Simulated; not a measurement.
**TaS2, a known structure type with other elements, at an estimated volume**

```
CELL_PARAMETERS angstrom
3.29863 0.00000 0.00000
-1.64931 2.85670 0.00000
0.00000 0.00000 12.22319
ATOMIC_POSITIONS crystal
Ta 0.00000 0.00000 0.25000
Ta 0.00000 0.00000 0.75000
S 0.33330 0.66670 0.11800
S 0.66660 0.33330 0.61800
S 0.33330 0.66670 0.38200
S 0.66670 0.33340 0.88200
```

The numbers come from plane-wave PAW DFT: PBE, no spin polarisation, 420 eV, 12×12×3 Γ-centred k points, fermi-dirac occupations (width 0.1 eV). Nothing was relaxed.

- Stress: The pressure is -0.3 GPa (compression positive), so with the atoms held at these fractions the cell is close to zero pressure. The principal stresses -4.0, 1.6, 1.6 GPa differ, so its shape would change too.
- Contacts: Ta–S at 2.50 Å: least valence density 0.51 e/Å³ and ELF 0.35 there. These are pseudo-fields; inside the PAW spheres they differ from the all-electron ones.
- Electronic structure: It is a metal, with about 4.8 states/eV a cell as the mean within 0.25 eV of the Fermi level, mostly Ta d (70 %) and S p (24 %).
- Forces: The largest is on S5 (and as large on other atoms): 0.73 eV/Å, components (0.00, 0.00, -0.73). It makes 50° with the line to a nearest neighbour, Ta1 at 2.50 Å.
- Formation energy: -1.04 eV an atom against the elements' usual phases (free molecules for gases, crystals otherwise, with no correction for O₂ or N₂), so it is bound against them; other compounds may still compete. Relaxing would lower it.

Origin: a known structure type with other elements, at an estimated volume, so it need not be a known compound. Caveats: many states at the Fermi level without spin polarisation, so a magnetic state may lie lower.

Cost: the run behind this (6 atoms in its input) took 71 s (wall time) on one thread (processor not recorded). The program was a development build.
